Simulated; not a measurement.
System: H₅PbCI₃N₂, a cell derived from the structure in space group 25 by a strain and random displacements, 12 atoms in the cell.

```
H Pb C I N
1.0
    -0.09033    0.00355    6.05268
     6.25845   -0.03885   -0.09227
    -0.03893    6.49837    0.00364
H Pb C I N
5 1 1 3 2
Direct
  0.63064 0.31233 0.43034
  0.63530 0.30647 0.02245
  0.06247 0.30150 0.21555
  0.88882 0.31122 0.90672
  0.88402 0.29730 0.53647
  0.33595 0.80368 0.72257
  0.89845 0.31021 0.22892
  0.34973 0.80868 0.22069
  0.82840 0.80197 0.71340
  0.28809 0.29992 0.71715
  0.79126 0.30634 0.04618
  0.80053 0.30858 0.40015
```

Code and potentials: all-electron LAPW. Settings: k-mesh 2×2×2 Γ-centred; Fermi–Dirac smearing of 0.15 eV; no spin polarisation; no spin–orbit coupling.

Plain PBE gives:

- Pressure: 4.37 GPa

```tsv
atom	Fx (eV/Å)	Fy (eV/Å)	Fz (eV/Å)
H1	-0.014	-0.771	0.747
H2	0.095	-0.002	-3.173
H3	-0.118	0.078	3.981
H4	-0.061	2.023	-0.882
H5	0.065	-0.436	0.455
Pb6	-0.046	0.153	0.081
C7	-0.179	-4.114	-4.028
I8	0.014	0.011	0.040
I9	-0.005	-0.113	0.030
I10	0.074	-0.034	-0.141
N11	0.162	-0.466	5.027
N12	0.013	3.671	-2.136
```

Q: What changes under r²SCAN?

A: The pressure decreases by 1.12 GPa to 3.25 GPa; the forces move by 221 meV/Å (rms):

| atom | Fx (eV/Å) | Fy (eV/Å) | Fz (eV/Å) |
| --- | --- | --- | --- |
| H1 | -0.022 | -0.906 | 1.070 |
| H2 | 0.096 | 0.112 | -2.845 |
| H3 | -0.092 | 0.115 | 3.753 |
| H4 | -0.068 | 2.326 | -1.074 |
| H5 | 0.096 | -0.756 | 0.293 |
| Pb6 | -0.042 | 0.143 | 0.083 |
| C7 | -0.227 | -4.083 | -4.165 |
| I8 | 0.009 | 0.003 | 0.028 |
| I9 | -0.006 | -0.099 | 0.010 |
| I10 | 0.078 | -0.027 | -0.088 |
| N11 | 0.180 | -0.491 | 5.037 |
| N12 | -0.001 | 3.662 | -2.103 |

The k-mesh is modest, so these values aren't fully converged in k. Spin–orbit coupling is left out, which matters for 6p elements such as Tl, Pb and Bi.
